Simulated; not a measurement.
Level of theory: DFT PBE, scalar-relativistic, plane waves, PAW. Settings: cutoff 420 eV, Γ-centred meshes spaced at most about 0.3 Å⁻¹ (2π included), Gaussian smearing. No spin polarisation in the final relaxations.

All energies are static (0 K, no zero-point motion). All come from trial cells, and lower structures may exist.

Task: Order these relaxed structures of ZnCd3S4 by energy, lowest first, with the energy over the lowest of them.
A.

```xyz
8
Lattice="-2.9026 2.9026 5.7924 2.9026 -2.9026 5.7924 2.9026 2.9026 -5.7924" Properties=species:S:1:pos:R:3 pbc="T T T"
Zn    0.0000    0.0000    5.7924
Cd    0.0000    2.9026    2.8962
Cd    2.9026    0.0000    2.8962
Cd    0.0000    0.0000    0.0000
S     1.3656   -1.3656    7.1662
S    -1.3656    1.3656    7.1662
S     1.3656    1.3656    4.4186
S     1.5370    1.5370   -1.3738
```

B.

```xyz
8
Lattice="4.0963 0.0000 0.0000 0.0000 4.1091 5.8154 0.0000 -4.1091 5.8154" Properties=species:S:1:pos:R:3 pbc="T T T"
Zn    0.0000    0.0000    5.8166
Cd    0.0000    0.0000    0.0179
Cd    2.0482    2.0344    2.9079
Cd    2.0482   -2.0344    2.9079
S     2.0482    0.0000    4.5000
S     0.0000    1.9499    7.1920
S     0.0000   -1.9499    7.1920
S     2.0482    0.0000   10.1738
```

Result: A (0 meV/atom), B (12 meV/atom). Forms: A Zn and Cd ordered on zinc blende sites, I-42m; B Zn and Cd ordered on zinc blende sites, Amm2. Counting S atoms around Cd and Zn (those within 1.25 times the shortest such distance or 1.15 times the sum of covalent radii): A has Zn 4, Cd 4; B has Zn 4, Cd 4.

With atoms moved at random, I-42m came back. Other cells relaxed within their symmetry can be saddle points. Some structure types and database cells were kept out of the candidates from the start, so a known form may be missing.

Time and hardware: of two of the runs behind this (PBE cell relaxation; inputs of 8 atoms), the shorter needed 81 s of wall time and the longer 2 min, on one thread of Intel Xeon Platinum 8488C (Sapphire Rapids). Launch command: `dft run input.yaml --threads 1 --pin off --max-ram 2560MiB --backend cpu --events-out ev --progress --plain --runs-dir out`. The hosts were shared, and the program was a development build.
